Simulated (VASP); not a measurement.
# VASP 6.6.1 run: CdTe

INCAR

```
PREC = Accurate
ISMEAR = -1
NSW = 0
EDIFF = 1E-7
IBRION = -1
LWAVE = .FALSE.
LREAL = Auto
GGA = PE
ENCUT = 520
NBANDS = 11
LASPH = .TRUE.
LCHARG = .FALSE.
NELM = 81
ISIF = 2
SIGMA = 0.02
```

KPOINTS

```
KPOINTS created by Atomic Simulation Environment
0
Gamma
6 6 6
0 0 0
```

POSCAR

```
Cd Te
 1.0000000000000000
     0.1190431364000000    3.3005995989999999    3.3005995989999999
     3.3005995989999999    0.1190431364000000    3.3005995989999999
     3.3005995989999999    3.3005995989999999    0.1190431364000000
 Cd  Te
   1   1
Cartesian
  0.0249508207790779  0.0249508207790779  0.0249508207790779
  1.6551097628209219  1.6551097628209219  1.6551097628209219
```

The recommended PBE PAW datasets give the neutral cell 18 valence electrons.

Command

```
mpirun -np 1 vasp_std
```

OSZICAR

```
N       E                     dE             d eps       ncg     rms          rms(c)
DAV:   1     0.106263485081E+03    0.10626E+03   -0.85706E+03   712   0.142E+03
DAV:   2     0.323306458033E-01   -0.10623E+03   -0.10281E+03   779   0.315E+02
DAV:   3    -0.493114513576E+01   -0.49635E+01   -0.49527E+01   802   0.704E+01
DAV:   4    -0.498899636768E+01   -0.57851E-01   -0.57828E-01   964   0.688E+00
DAV:   5    -0.498952709378E+01   -0.53073E-03   -0.53069E-03   803   0.531E-01    0.561E+00
DAV:   6    -0.476936244454E+01    0.22016E+00   -0.55248E-01   769   0.107E+01    0.454E+00
DAV:   7    -0.475354603539E+01    0.15816E-01   -0.13856E-01   725   0.306E+00    0.176E+00
DAV:   8    -0.475416899001E+01   -0.62295E-03   -0.11786E-02   767   0.179E+00    0.509E-01
DAV:   9    -0.475447366398E+01   -0.30467E-03   -0.11412E-03   767   0.483E-01    0.117E-01
DAV:  10    -0.475453260426E+01   -0.58940E-04   -0.16289E-04   767   0.156E-01    0.509E-02
DAV:  11    -0.475457291552E+01   -0.40311E-04   -0.99265E-05   733   0.926E-02    0.354E-02
DAV:  12    -0.475457106645E+01    0.18491E-05   -0.57991E-06   797   0.312E-02    0.196E-02
DAV:  13    -0.475457080387E+01    0.26258E-06   -0.13440E-06   755   0.753E-03    0.745E-03
DAV:  14    -0.475457091427E+01   -0.11040E-06   -0.89267E-07   761   0.968E-03    0.505E-03
DAV:  15    -0.475457095694E+01   -0.42664E-07   -0.52832E-08   499   0.281E-03
   1 F= -.47545710E+01 E0= -.47545710E+01  d E =-.134545E-08
```

Standard output (part)

```
POSCAR found type information on POSCAR CdTe
 POSCAR found :  2 types and       2 ions
|     You have a (more or less) 'small supercell' and for smaller cells       |
|     it is recommended to use the reciprocal-space projection scheme!        |
|     The real-space optimization is not efficient for small cells and it     |
|     is also less accurate ...                                               |
|     Therefore, set LREAL=.FALSE. in the INCAR file.                         |
 LDA part: xc-table for (Slater+PW92), standard interpolation
 POSCAR, INCAR and KPOINTS ok, starting setup
 WAVECAR not read
 entering main loop
```

From OUTCAR

```
k-points           NKPTS =     32   k-points in BZ     NKDIM =     32   number of bands    NBANDS=     11

   NELECT =      18.0000    total number of electrons

   dimension x,y,z NGX =    36 NGY =   36 NGZ =   36
   dimension x,y,z NGXF=    72 NGYF=   72 NGZF=   72

  energy-cutoff  :      520.00
  volume of cell :       68.02
      direct lattice vectors                 reciprocal lattice vectors
     0.119043136  3.300599599  3.300599599    -0.159939659  0.154371909  0.154371909
     3.300599599  0.119043136  3.300599599     0.154371909 -0.159939659  0.154371909
     3.300599599  3.300599599  0.119043136     0.154371909  0.154371909 -0.159939659

 k-points in reciprocal lattice and weights: KPOINTS created by Atomic Simulation Env
   0.00000000  0.00000000  0.00000000       0.005
   0.16666667  0.00000000  0.00000000       0.028
   0.33333333  0.00000000  0.00000000       0.028
   0.50000000  0.00000000  0.00000000       0.014
   0.16666667  0.16666667  0.00000000       0.028
   0.33333333  0.16666667  0.00000000       0.056
   0.50000000  0.16666667  0.00000000       0.056
  -0.33333333  0.16666667  0.00000000       0.056
   ...

 E-fermi :   2.7807

 k-point     1 :       0.0000    0.0000    0.0000
  band No.  band energies     occupation
      1      -8.8135      2.00000
      2      -5.9449      2.00000
      3      -5.9292      2.00000
      4      -5.9292      2.00000
      5      -5.6778      2.00000
      6      -5.6778      2.00000
      7       2.1231      2.00000
      8       2.4605      2.00000
      9       2.4605      2.00000
     10       3.0880      0.00000
     11       6.7057      0.00000

 k-point     2 :       0.1667    0.0000    0.0000
  band No.  band energies     occupation
      1      -8.7100      2.00000
      2      -5.9253      2.00000
      3      -5.9119      2.00000
      4      -5.8445      2.00000
      5      -5.6805      2.00000
      6      -5.6773      2.00000
      7       0.6780      2.00000
      8       1.9490      2.00000
      9       2.2244      2.00000
     10       4.1256      0.00000
     11       7.0049      0.00000

 k-point     3 :       0.3333    0.0000    0.0000
  band No.  band energies     occupation
      1      -8.5040      2.00000
      2      -5.8888      2.00000
      3      -5.8841      2.00000
      4      -5.6808      2.00000
      5      -5.6682      2.00000
      6      -5.5584      2.00000
      7      -1.1671      2.00000
      8       1.5679      2.00000
      9       1.8306      2.00000
     10       4.1595      0.00000
     11       7.4546      0.00000

 k-point     4 :       0.5000    0.0000    0.0000
  band No.  band energies     occupation
      1      -8.4039      2.00000
      2      -5.8744      2.00000
      3      -5.8743      2.00000
      4      -5.6755      2.00000
      5      -5.6589      2.00000
      6      -5.3015      2.00000
      7      -2.0221      2.00000
      8       1.4059      2.00000
      9       1.6601      2.00000
     10       4.0341      0.00000
     11       7.4565      0.00000

 k-point     5 :       0.1667    0.1667    0.0000
  band No.  band energies     occupation
      1      -8.6796      2.00000
      2      -5.9047      2.00000
      3      -5.8940      2.00000
      4      -5.8488      2.00000
      5      -5.6857      2.00000
      6      -5.6700      2.00000
      7       0.5877      2.00000
      8       1.6427      2.00000
      9       1.8809      2.00000
     10       4.7997      0.00000
     11       6.0965      0.00000

 ...

  Total        1.1331464      1.1331464      1.1331464     -0.2989768     -0.2989768     -0.2989768
  in kB       26.6890065     26.6890065     26.6890065     -7.0418035     -7.0418035     -7.0418035
  external PRESSURE =      26.6890065 kB  Pullay stress =       0.0000000 kB

 POSITION                                       TOTAL-FORCE (eV/Angst)
 -----------------------------------------------------------------------------------
      0.02495      0.02495      0.02495         0.004654      0.004654      0.004654
      1.65511      1.65511      1.65511        -0.004654     -0.004654     -0.004654
 -----------------------------------------------------------------------------------
    total drift:                               -0.004413     -0.004413     -0.004413

  FREE ENERGIE OF THE ION-ELECTRON SYSTEM (eV)
  ---------------------------------------------------
  free  energy   TOTEN  =        -4.7545709569 eV

  energy  without entropy=       -4.7545709556  energy(sigma->0) =       -4.75457096
```

It converged. Results: gap between bands v and c on the k mesh 0.63 eV; least direct gap on the k mesh 0.63 eV; pressure 2.7 GPa. Band v is the last that the valence electrons fill when counted band by band, and c is the next.

On sound settings PBE gives a gap of 0.63 eV on its mesh and a pressure of 2.7 GPa for the intended cell.

The run took about 46 s on one core of a shared host (Intel Xeon Platinum 8488C) and held 0.2 GiB at most.
